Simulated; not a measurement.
**GaBi2Sb3S: start and end of a relaxation**

The cell of GaBi2Sb3S is invented: random cell by space group and Wyckoff sites (P4mm, No. 99). The dimensions are guesses.

start:

Space group P4mm (No. 99). a = 4.629 Å, b = 4.629 Å, c = 10.613 Å, α = 90.00°, β = 90.00°, γ = 90.00°
| atom | site | symmetry | x | y | z |
| --- | --- | --- | --- | --- | --- |
| Ga | 1a | 4mm | 0.0000 | 0.0000 | 0.2304 |
| Sb | 2c | 2mm. | 0.5000 | 0.0000 | 0.1595 |
| Sb | 1a | 4mm | 0.0000 | 0.0000 | 0.9465 |
| Bi | 1a | 4mm | 0.0000 | 0.0000 | 0.4496 |
| Bi | 1b | 4mm | 0.5000 | 0.5000 | 0.8214 |
| S | 1b | 4mm | 0.5000 | 0.5000 | 0.4697 |

The calculation used DFT PBE, scalar-relativistic, plane waves, PAW. Cutoff 420 eV, Gaussian smearing, Γ-centred meshes. Cell and atoms relax first on a coarse mesh, the cell is then made exact in the group found at 0.06 to 0.08 Å, and last on a converged mesh; the steps can't lower the symmetry of their start. No spin polarisation.

end:

Space group P4mm (No. 99). a = 4.384 Å, b = 4.384 Å, c = 11.253 Å, α = 90.00°, β = 90.00°, γ = 90.00°
```csv
atom,site,symmetry,x,y,z
Ga,1a,4mm,0.0000,0.0000,0.2882
Sb,2c,2mm.,0.5000,0.0000,0.1085
Sb,1a,4mm,0.0000,0.0000,0.8321
Bi,1a,4mm,0.0000,0.0000,0.5531
Bi,1b,4mm,0.5000,0.5000,0.7919
S,1b,4mm,0.5000,0.5000,0.5541
```

The symmetry stays P4mm (No. 99). The volume per atom shrinks by 4.9 %, from 32.5 to 30.9 Å³. The shortest distance goes from 2.33 Å (Ga–Bi) to 2.68 Å (Bi–S). The ratio c/a of the conventional cell changes by a factor of 1.12.

| Quantity | Value |
| --- | --- |
| Volume per atom | 30.9 Å³ |
| Density | 6.8 g/cm³ |
| Formation energy | +0.11 eV/atom |
| Gap on the 8×8×4 mesh of the 7-atom cell | 0 eV (a metal) |

The zero of energy is the elements' standard structures at the same level; no fitted shifts are applied. It can't be a ground state, since the elements alone are lower.

The last run used Gaussian smearing of 0.10 eV. No dispersion correction is applied, so the spacing and binding between layers, chains or molecules are poorly described. These runs have no spin–orbit coupling, which can matter for Bi and Sb. The reference form of S is held partly by dispersion forces, which this level lacks. Symmetry constrained the relaxation, so the result can be a saddle point.

Run times: of two of the runs behind this (PBE cell relaxation; inputs of 7 atoms), the shorter took 59 s of wall time and the longer 7.9 min, on one thread of Arm Neoverse V1. Launch command: `dft run input.yaml --threads 1 --pin off --max-ram 2560MiB --backend cpu --events-out ev --progress --plain --runs-dir out`. The hosts were shared with other jobs. The program was a development build.
